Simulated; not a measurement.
# Transmission past a defect: armchair SiC nanoribbon (N = 5, H edges), Fe in place of one C

What does the defect do to the conductance?

Calculated with an electronic-structure code; DFT PBE, plane waves, PAW; relaxation of a wire's period, in the first sound run; inputs show where later runs differ.

**1. Starting point**

The cell holds 14 atoms: 5 Si, 5 C and 4 H. Its edges and angles: a = 15.660 Å, b = 7.000 Å, c = 5.370 Å, α = 90.0°, β = 90.0°, γ = 90.0°. Vacuum lies along a and b. The structure's axis is c.

**2. Relaxing the period**

Band widths follow the bond lengths, so the wire is relaxed first. The atoms and the third cell vector are free; the box across stays fixed as vacuum. A Fermi-Dirac smearing is set since the result may be a metal. The pressure printed is a third of the stress's trace over the whole box, vacuum included; only the stress along the axis is relaxed.

File input.yaml:

```yaml
crystal:
  lattice:
    - [15.66, 0.0, 0.0]
    - [0.0, 7.0, 0.0]
    - [0.0, 0.0, 5.37]
  atoms:
    - { symbol: Si, position: [0.302027846, 0.5, 0.0] }
    - { symbol: Si, position: [0.500008111, 0.5, 0.0] }
    - { symbol: Si, position: [0.697988376, 0.5, 0.0] }
    - { symbol: C, position: [0.302027846, 0.5, 0.333333333] }
    - { symbol: C, position: [0.500008111, 0.5, 0.333333333] }
    - { symbol: C, position: [0.697988376, 0.5, 0.333333333] }
    - { symbol: H, position: [0.242854974, 0.5, 0.432960894] }
    - { symbol: H, position: [0.757161248, 0.5, 0.432960894] }
    - { symbol: Si, position: [0.401017979, 0.5, 0.5] }
    - { symbol: Si, position: [0.598998243, 0.5, 0.5] }
    - { symbol: C, position: [0.401017979, 0.5, 0.833333333] }
    - { symbol: C, position: [0.598998243, 0.5, 0.833333333] }
    - { symbol: H, position: [0.223499361, 0.5, 0.867783985] }
    - { symbol: H, position: [0.776516861, 0.5, 0.867783985] }
kpoints:
  mp_grid: { grid: [1, 1, 15] }
scf:
  occupations: { method: fermi_dirac, width: 0.05 }
hamiltonian:
  xc: pbe
relax:
  cell: { fix: [a, b, alpha, beta, gamma] }
  max_steps: 60
```

The run is started by

```console
$ dft run input.yaml --threads 4 --pin off --max-ram 16384MiB --backend cpu --events-out ev --progress --plain --runs-dir out
```

Numbers of over 12 decimals in the logs are rounded to 6 here.

The program printed:

```text
Engine: dft, aarch64-unknown-linux-gnu
Pseudopotentials: kind: paw
Pseudopotential: Si, paw, valence charge 4, recommended cutoff 420 eV (normal), Si.paw
Pseudopotential: C, paw, valence charge 4, recommended cutoff 420 eV (normal), C.paw
Pseudopotential: H, paw, valence charge 1, recommended cutoff 420 eV (normal), H.paw
Functional definition: PBE
  parameter kappa = 0.804
  parameter beta = 0.066725
  exchange = pbe_x(kappa = kappa, mu = beta*pi^2/3)
  correlation = pbe_c(beta = beta)
Crystal: 14 atoms, lattice volume = 588.659 Å³
Basis set: ecut = 420 eV, 11459 PW (Γ), exchange–correlation on 216×96×72 points (8 copies of the dense FFT grid, shifted against one another)
Bands: 36, of which v1, the nominal top of the filled ones, is band 22 counted from 1 (21 counted from 0)
Symmetry: 4 space group operations
Space group: Pmm2 (ITA 25), of the structure as read, at distance tolerance 8.4e-5 Å
k-points: 8 of 15 (time reversal used)
Non-local potential: Si, projectors of the file, l = 0: 2, l = 1: 2, l = 2: 2
Non-local potential: C, projectors of the file, l = 0: 2, l = 1: 2, l = 2: 1
Non-local potential: H, projectors of the file, l = 0: 2, l = 1: 1
PAW form: soft (Blöchl's): semilocal exchange-correlation on the pseudo side does not see the compensation charge
PAW one-centre angular grid: Si, 110 points (default); XC on 64 Gauss nodes
PAW one-centre angular grid: C, 110 points (default); XC on 64 Gauss nodes
PAW one-centre angular grid: H, 110 points (default); XC on 64 Gauss nodes
Initial density: superposition of atomic densities (neutral atoms: chi_scale 0, normalization atom), corrected by the library's trained network
Initial wavefunctions: pseudopotential atomic-orbital guess
Functional: x = pbe(κ = 0.804, μ = 0.219515), c = pbe(β = 0.066725)
SCF iter   1: F=—  HF=-4492.993375 eV  |F-HF|=—  |Δ(HF+E_count)|=         —  Δρ=1.92e-3  dr2=3.52e-2  ethr=1.77e-3  ⟨swp⟩=9.4  Hψ=1848  notcnv=0  defer=8
preconditioner: auto → Resta (q_TF=auto, 1.771 Å⁻¹)  ε∞=2.0  [insulator: Δε(μ)=2.092 eV  Ē_g=10.112 eV  σ=0.050 eV  W_gap=1.00  n_scr=56 (ndim 8)  ℏωp=10.2 eV  f_vac=0.586  D(μ)=0.00/eV (n_scr^D=0)  ε∞_Penn≈2.0  vacuum switching on, ρ_ref=7.4e-3 e/Å³]
SCF iter   2: F=—  HF=-4493.002712 eV  |F-HF|=—  |Δ(HF+E_count)|=   9.34e-3  Δρ=1.06e-3  dr2=7.65e-3  ethr=7.99e-5  ⟨swp⟩=2.1  Hψ=510  notcnv=0  defer=56
SCF iter   3: F=—  HF=-4493.007459 eV  |F-HF|=—  |Δ(HF+E_count)|=   4.75e-3  Δρ=4.95e-4  dr2=2.42e-3  ethr=1.74e-5  ⟨swp⟩=2.1  Hψ=453  notcnv=0  defer=56
SCF iter   4: F=—  HF=-4493.008132 eV  |F-HF|=—  |Δ(HF+E_count)|=   6.73e-4  Δρ=1.48e-4  dr2=2.83e-4  ethr=5.50e-6  ⟨swp⟩=2.1  Hψ=440  notcnv=0  defer=56
SCF iter   5: F=—  HF=-4493.008096 eV  |F-HF|=—  |Δ(HF+E_count)|=   3.56e-5  Δρ=5.73e-5  dr2=1.92e-5  ethr=6.43e-7  ⟨swp⟩=2.0  Hψ=362  notcnv=0  defer=56
SCF iter   6: F=—  HF=-4493.008646 eV  |F-HF|=—  |Δ(HF+E_count)|=   5.50e-4  Δρ=2.34e-5  dr2=4.94e-6  ethr=4.37e-8  ⟨swp⟩=2.0  Hψ=460  notcnv=0  defer=56
SCF iter   7: F=—  HF=-4493.008647 eV  |F-HF|=—  |Δ(HF+E_count)|=   6.20e-7  Δρ=5.39e-6  dr2=1.44e-7  ethr=1.12e-8  ⟨swp⟩=2.2  Hψ=397  notcnv=0  defer=56
SCF iter   8: F=-4493.008647 eV  HF=-4493.008647 eV  |F-HF|=1.33e-9  |Δ(HF+E_count)|=   2.43e-7  Δρ=1.90e-6  dr2=2.62e-8  ethr=2.27e-10  ⟨swp⟩=5.0  Hψ=979  notcnv=0
SCF 1 converged in 8 iterations: F = -4493.008647 eV  dr2 = 2.62e-8
  greatest PAW one-centre occupation: 0.652 electrons in one spin orbital (limit 2), on the C atom at site 5 (counted from 0), in its partial waves of l = 0
relax step   1: F+E_penalty+E_count = -4493.00864681 eV  Δ(F+E_penalty+E_count) = +0.000e0 eV  max|allowed force component| = 1.876e0 eV/Å  Δτ_max = 0.0000 Å  P = +0.129 GPa  Ω = 588.659 Å³  fix = [a, b, alpha, beta, gamma]  reactions: a +0.404, b +0.287 GPa  (8 SCF iters, dr2 threshold 1.00e-7 eV, accepted)
Crystal: 14 atoms, lattice volume = 591.511 Å³
Basis set: ecut = 420 eV, 11565 PW (Γ), exchange–correlation on 216×96×72 points (8 copies of the dense FFT grid, shifted against one another)
Initial density: handed on by an earlier stage of this run
Initial wavefunctions: those handed on with the density
iter 1 solved again at ethr=5.86e-5 eV; its pass at ethr=3.10e-3 eV (dr2=2.58e-2 eV) is discarded
SCF iter   1: F=—  HF=-4493.187280 eV  |F-HF|=—  |Δ(HF+E_count)|=         —  Δρ=2.52e-3  dr2=2.58e-2  ethr=5.86e-5  ⟨swp⟩=3.4  Hψ=1571  notcnv=0
preconditioner: auto → Resta (q_TF=auto, 1.769 Å⁻¹)  ε∞=2.0  [insulator: Δε(μ)=2.143 eV  Ē_g=10.097 eV  σ=0.050 eV  W_gap=1.00  n_scr=56 (ndim 8)  ℏωp=10.1 eV  f_vac=0.589  D(μ)=0.00/eV (n_scr^D=0)  ε∞_Penn≈2.0  vacuum switching on, ρ_ref=7.4e-3 e/Å³]
SCF iter   2: F=—  HF=-4493.182135 eV  |F-HF|=—  |Δ(HF+E_count)|=   5.14e-3  Δρ=1.13e-3  dr2=4.97e-3  ethr=5.86e-5  ⟨swp⟩=2.6  Hψ=451  notcnv=0
SCF iter   3: F=—  HF=-4493.181756 eV  |F-HF|=—  |Δ(HF+E_count)|=   3.79e-4  Δρ=4.12e-4  dr2=1.33e-3  ethr=1.13e-5  ⟨swp⟩=2.5  Hψ=474  notcnv=0
SCF iter   4: F=—  HF=-4493.182101 eV  |F-HF|=—  |Δ(HF+E_count)|=   3.45e-4  Δρ=1.06e-4  dr2=8.55e-5  ethr=3.02e-6  ⟨swp⟩=2.0  Hψ=433  notcnv=0
SCF iter   5: F=—  HF=-4493.182101 eV  |F-HF|=—  |Δ(HF+E_count)|=   3.77e-7  Δρ=2.97e-5  dr2=5.42e-6  ethr=1.94e-7  ⟨swp⟩=2.5  Hψ=468  notcnv=0
SCF iter   6: F=-4493.182102 eV  HF=-4493.182102 eV  |F-HF|=3.49e-7  |Δ(HF+E_count)|=   1.52e-6  Δρ=1.25e-5  dr2=1.13e-6  ethr=3.18e-9  ⟨swp⟩=5.0  Hψ=973  notcnv=0
SCF 2 converged in 6 iterations: F = -4493.182102 eV  dr2 = 1.13e-6
relax step   2: F+E_penalty+E_count = -4493.18210198 eV  Δ(F+E_penalty+E_count) = -1.735e-1 eV  max|allowed force component| = 7.570e-1 eV/Å  Δτ_max = 0.0482 Å  P = +0.032 GPa  Ω = 591.511 Å³  energy of the carried Pulay correction = -1.109e-3 eV  fix = [a, b, alpha, beta, gamma]  reactions: a +0.140, b +0.278 GPa  (6 SCF iters, dr2 threshold 1.40e-6 eV, accepted)
Crystal: 14 atoms, lattice volume = 592.112 Å³
Basis set: ecut = 420 eV, 11581 PW (Γ), exchange–correlation on 216×96×72 points (8 copies of the dense FFT grid, shifted against one another)
iter 1 solved again at ethr=3.51e-5 eV; its pass at ethr=3.10e-3 eV (dr2=1.55e-2 eV) is discarded
SCF iter   1: F=—  HF=-4493.217028 eV  |F-HF|=—  |Δ(HF+E_count)|=         —  Δρ=1.75e-3  dr2=1.54e-2  ethr=3.51e-5  ⟨swp⟩=3.0  Hψ=1296  notcnv=0
preconditioner: auto → Resta (q_TF=auto, 1.769 Å⁻¹)  ε∞=2.0  [insulator: Δε(μ)=2.211 eV  Ē_g=10.127 eV  σ=0.050 eV  W_gap=1.00  n_scr=56 (ndim 8)  ℏωp=10.1 eV  f_vac=0.589  D(μ)=0.00/eV (n_scr^D=0)  ε∞_Penn≈2.0  vacuum switching on, ρ_ref=7.4e-3 e/Å³]
SCF iter   2: F=—  HF=-4493.213610 eV  |F-HF|=—  |Δ(HF+E_count)|=   3.42e-3  Δρ=7.03e-4  dr2=2.38e-3  ethr=3.50e-5  ⟨swp⟩=2.0  Hψ=410  notcnv=0
SCF iter   3: F=—  HF=-4493.213359 eV  |F-HF|=—  |Δ(HF+E_count)|=   2.51e-4  Δρ=3.46e-4  dr2=6.17e-4  ethr=5.40e-6  ⟨swp⟩=2.1  Hψ=417  notcnv=0
SCF iter   4: F=—  HF=-4493.213856 eV  |F-HF|=—  |Δ(HF+E_count)|=   4.97e-4  Δρ=9.13e-5  dr2=4.24e-5  ethr=1.40e-6  ⟨swp⟩=2.1  Hψ=432  notcnv=0
SCF iter   5: F=—  HF=-4493.213860 eV  |F-HF|=—  |Δ(HF+E_count)|=   4.20e-6  Δρ=2.38e-5  dr2=4.01e-6  ethr=9.64e-8  ⟨swp⟩=2.9  Hψ=513  notcnv=0
SCF iter   6: F=-4493.213860 eV  HF=-4493.213860 eV  |F-HF|=2.77e-8  |Δ(HF+E_count)|=   2.16e-8  Δρ=7.68e-6  dr2=3.55e-7  ethr=3.18e-9  ⟨swp⟩=5.0  Hψ=961  notcnv=0
SCF 3 converged in 6 iterations: F = -4493.213860 eV  dr2 = 3.55e-7
  greatest PAW one-centre occupation: 0.654 electrons in one spin orbital (limit 2), on the C atom at site 3 (counted from 0), in its partial waves of l = 0
relax step   3: F+E_penalty+E_count = -4493.21386047 eV  Δ(F+E_penalty+E_count) = -3.176e-2 eV  max|allowed force component| = 6.136e-2 eV/Å  Δτ_max = 0.0246 Å  P = +0.124 GPa  Ω = 592.112 Å³  energy of the carried Pulay correction = -1.341e-3 eV  fix = [a, b, alpha, beta, gamma]  reactions: a +0.040, b +0.273 GPa  (6 SCF iters, dr2 threshold 1.40e-6 eV, accepted)
[...]
relax step   4: F+E_penalty+E_count = -4493.21409941 eV  Δ(F+E_penalty+E_count) = -2.389e-4 eV  max|allowed force component| = 2.701e-2 eV/Å  Δτ_max = 0.0083 Å  P = +0.073 GPa  Ω = 592.293 Å³  energy of the carried Pulay correction = -1.411e-3 eV  fix = [a, b, alpha, beta, gamma]  reactions: a -0.036, b +0.273 GPa  (5 SCF iters, dr2 threshold 2.35e-7 eV, accepted)
[...]
relax step   5: F+E_penalty+E_count = -4493.21424205 eV  Δ(F+E_penalty+E_count) = -1.426e-4 eV  max|allowed force component| = 2.107e-3 eV/Å  Δτ_max = 0.0043 Å  P = +0.093 GPa  Ω = 592.260 Å³  energy of the carried Pulay correction = -1.398e-3 eV  fix = [a, b, alpha, beta, gamma]  reactions: a +0.005, b +0.273 GPa  (5 SCF iters, dr2 threshold 4.56e-8 eV, accepted)
Basis set: ecut = 420 eV, 11585 PW (Γ), exchange–correlation on 216×96×80 points (8 copies of the dense FFT grid, shifted against one another)
Initial wavefunctions: pseudopotential atomic-orbital guess (no wavefunctions were taken with the density)
iter 1 solved again at ethr=1.89e-6 eV; its pass at ethr=3.10e-3 eV (dr2=8.31e-4 eV) is discarded
SCF iter   1: F=—  HF=-4493.215099 eV  |F-HF|=—  |Δ(HF+E_count)|=         —  Δρ=2.80e-5  dr2=2.74e-7  ethr=1.89e-6  ⟨swp⟩=4.1  Hψ=2586  notcnv=0
eigensolver tolerance schedule: the retry pair's looser diagonalisation over-reported the residual by 3029.71 of it (diagonalisation noise at an unbounded share of the residual, at the tolerance the schedule requests for it); recorded, not acted on — ethr = c·dr2/N_el stays at c = 1.0e-1
preconditioner: auto → Resta (q_TF=auto, 1.769 Å⁻¹)  ε∞=2.0  [insulator: Δε(μ)=2.196 eV  Ē_g=10.122 eV  σ=0.050 eV  W_gap=1.00  n_scr=56 (ndim 8)  ℏωp=10.1 eV  f_vac=0.588  D(μ)=0.00/eV (n_scr^D=0)  ε∞_Penn≈2.0  vacuum switching on, ρ_ref=7.4e-3 e/Å³]
SCF iter   2: F=—  HF=-4493.215563 eV  |F-HF|=—  |Δ(HF+E_count)|=   4.65e-4  Δρ=1.41e-5  dr2=6.35e-8  ethr=6.23e-10  ⟨swp⟩=3.6  Hψ=638  notcnv=0
SCF iter   3: F=—  HF=-4493.215722 eV  |F-HF|=—  |Δ(HF+E_count)|=   1.59e-4  Δρ=2.59e-6  dr2=1.16e-8  ethr=1.44e-10  ⟨swp⟩=2.5  Hψ=468  notcnv=0
SCF iter   4: F=—  HF=-4493.215730 eV  |F-HF|=—  |Δ(HF+E_count)|=   7.76e-6  Δρ=3.89e-7  dr2=1.48e-9  ethr=2.63e-11  ⟨swp⟩=2.0  Hψ=464  notcnv=0
SCF iter   5: F=—  HF=-4493.215730 eV  |F-HF|=—  |Δ(HF+E_count)|=   1.22e-9  Δρ=1.51e-7  dr2=1.61e-10  ethr=3.36e-12  ⟨swp⟩=2.0  Hψ=453  notcnv=0
SCF iter   6: F=-4493.215730 eV  HF=-4493.215730 eV  |F-HF|=9.78e-10  |Δ(HF+E_count)|=   8.77e-9  Δρ=6.93e-8  dr2=4.07e-11  ethr=1.00e-12  ⟨swp⟩=5.0  Hψ=915  notcnv=0
SCF 6 converged in 6 iterations: F = -4493.215730 eV  dr2 = 4.07e-11
relax step   6: F+E_penalty+E_count = -4493.21572980 eV  Δ(F+E_penalty+E_count) = -1.488e-3 eV  max|allowed force component| = 2.462e-3 eV/Å  Δτ_max = 0.0000 Å  P = +0.095 GPa  Ω = 592.260 Å³  fix = [a, b, alpha, beta, gamma]  reactions: a +0.003, b +0.276 GPa  stress off target by 5.28e-3 GPa on what of the cell is left free  SCF on the basis re-selected at this cell (its energy is not comparable with the rows above)  (6 SCF iters)
basis re-selected at this cell: Δ(F+E_penalty+E_count) = -1.488e-3 eV, ΔP = +0.002 GPa vs the last step (what re-selecting the basis moved, of the pressure what is left beyond the Pulay correction that the steps carried, after the strain that the cell walked since its last selection, with what the two solves' SCF thresholds leave and, on support functions, any second-order correction that the steps lacked; it is no measure of the basis error at this ecutwfc). The dense FFT grid was sized anew with the basis: this SCF ran on 108×48×40 points, the steps before it on 108×48×36, so part of this shift can come from that change (see relax.cell in the input reference). [rest of the remark cut]
SCF converged after 6 iterations
Free energy (F): -4493.215730 eV
Harris-Foulkes:  -4493.215730 eV  (|F-HF|=9.78e-10)
Internal energy: -4493.215730 eV  (E = F + TS)
E sigma→0 (E₀):  -4493.215730 eV
Fermi energy:    -1.043055 eV
--- Per-component energies (eV) ---
  E_band       = -343.184805
  E_kinetic    = 708.647221
  E_local      = -5289.217820  (includes V_loc(G=0)·N_el)
  E_nonlocal   = 270.885120
  E_hartree    = 2295.132297
  E_xc         = -550.848833
  E_vxc        = -575.273801  (∫ρ·V_xc dr)
  E_paw        = -3062.518464  (= ΣΔE_a)
  E_vpaw       = -48.485043  (= ΣTr[D̂ρ^β])
  E_aug_tail   = -0.005101  (compensation charges beyond the density's cutoff)
  E_ewald      = 1134.709851
  E_smearing   = -0.000000  (= −TS)
  E_closure    = -0.000000  (closes the sum)
  Σ components = -4493.215730   (vs F -4493.215730, Δ=0.00e0)
--- Forces (eV/Å), atoms counted from 1 ---
  atom   1  Si     0.00161586     0.00000000     0.00113667
  atom   2  Si     0.00000000     0.00000000     0.00044676
  atom   3  Si    -0.00161586     0.00000000     0.00113667
  atom   4  C     -0.00246232     0.00000000     0.00064367
  atom   5  C      0.00000000     0.00000000    -0.00075288
  atom   6  C      0.00246232     0.00000000     0.00064367
  atom   7  H      0.00071101     0.00000000     0.00003123
  atom   8  H     -0.00071101     0.00000000     0.00003123
  atom   9  Si    -0.00013627     0.00000000    -0.00206265
  atom  10  Si     0.00013627     0.00000000    -0.00206265
  atom  11  C     -0.00056263     0.00000000     0.00111232
  atom  12  C      0.00056263     0.00000000     0.00111232
  atom  13  H     -0.00116590     0.00000000    -0.00070683
  atom  14  H      0.00116590     0.00000000    -0.00070683
  max |Σ_I F_I| component: 2.68e-6 eV/Å
--- Stress (GPa, compression-positive) ---
        0.002858       0.000000       0.000000
        0.000000       0.275664       0.000000
        0.000000       0.000000       0.005281
  P = ⅓ Tr σ = 0.0946 GPa (0.946 kbar)
--- Relaxed structure (5 steps of the walk, 5 accepted, 1 SCFs on fresh bases) ---
  F+E_penalty+E_count = -4493.21572980 eV   max|allowed force component| = 2.462e-3 eV/Å   (the final SCF, on the basis selected at the relaxed cell)
  cell:  # Å, volume = 592.2595 Å³
    - [15.66, 0.0, 0.0]
    - [0.0, 7.0, 0.0]
    - [0.0, 0.0, 5.402842]
  atoms:
    - { symbol: Si, position: [0.305840, 0.5, 0.00767606] }
    - { symbol: Si, position: [0.500008111, 0.5, 0.000966042] }
    - { symbol: Si, position: [0.694177, 0.5, 0.00767606] }
    - { symbol: C, position: [0.303636, 0.5, 0.330670] }
    - { symbol: C, position: [0.500008111, 0.5, 0.332718] }
    - { symbol: C, position: [0.696381, 0.5, 0.330670] }
    - { symbol: H, position: [0.242224, 0.5, 0.425996] }
    - { symbol: H, position: [0.757792, 0.5, 0.425996] }
    - { symbol: Si, position: [0.400863, 0.5, 0.499696] }
    - { symbol: Si, position: [0.599153, 0.5, 0.499696] }
    - { symbol: C, position: [0.401598, 0.5, 0.831961] }
    - { symbol: C, position: [0.598418, 0.5, 0.831961] }
    - { symbol: H, position: [0.223021, 0.5, 0.871237] }
    - { symbol: H, position: [0.776995, 0.5, 0.871237] }
```

Elapsed: 19 s, on 4 threads of Arm Neoverse V2, shared host; peak memory 0.85 GiB; 72 s of CPU time.

The steps of the relaxation:

```
step  energy less that of the first step (eV)  largest force component (eV/Å)  pressure (GPa)  volume (Å³)
   1                                   0.0000                          1.8757            0.13       588.66
   2                                  -0.1735                          0.7570            0.03       591.51
   3                                  -0.2052                          0.0614            0.12       592.11
   4                                  -0.2055                          0.0270            0.07       592.29
   5                                  -0.2056                          0.0021            0.09       592.26
  6*                                  -0.2071                          0.0025            0.09       592.26
```

Relaxation steps marked * repeat the geometry before them on a plane-wave basis chosen anew for their cell, so energy and pressure can jump there.

Forces are held to the 4 operations that the run works with; a distortion that breaks them can't arise in this run.

```
cell as run  before  after  change
      c (Å)   5.370  5.403  +0.6 %
```

The atoms that moved most (Å, along periodic axes as changes of fractional coordinates times the final cell, across vacuum about the mean position):

```
atom      dx     dy      dz  length
 Si3  -0.060  0.000   0.041   0.073
 Si1   0.060  0.000   0.041   0.073
  H7  -0.010  0.000  -0.038   0.039
  H8   0.010  0.000  -0.038   0.039
  C4   0.025  0.000  -0.014   0.029
  C6  -0.025  0.000  -0.014   0.029
 H14   0.007  0.000   0.019   0.020
 H13  -0.007  0.000   0.019   0.020
```

Numbers from this step:

| Property | Result |
| --- | --- |
| cell length along the wire | 5.403 Å |

The cell's length comes to 5.403 Å with spin left out.

(Continued in part 2 of 4.)

[Logs are printed without paths, hosts, clocks, repeated set-up lines and the standing remarks that a program may print on its own settings, such as how far it seeks lower states.]

[Hosts, paths, dates, database ids (printed as entryN), source tags and the programs' standing remarks are cut or masked in the printed files.]
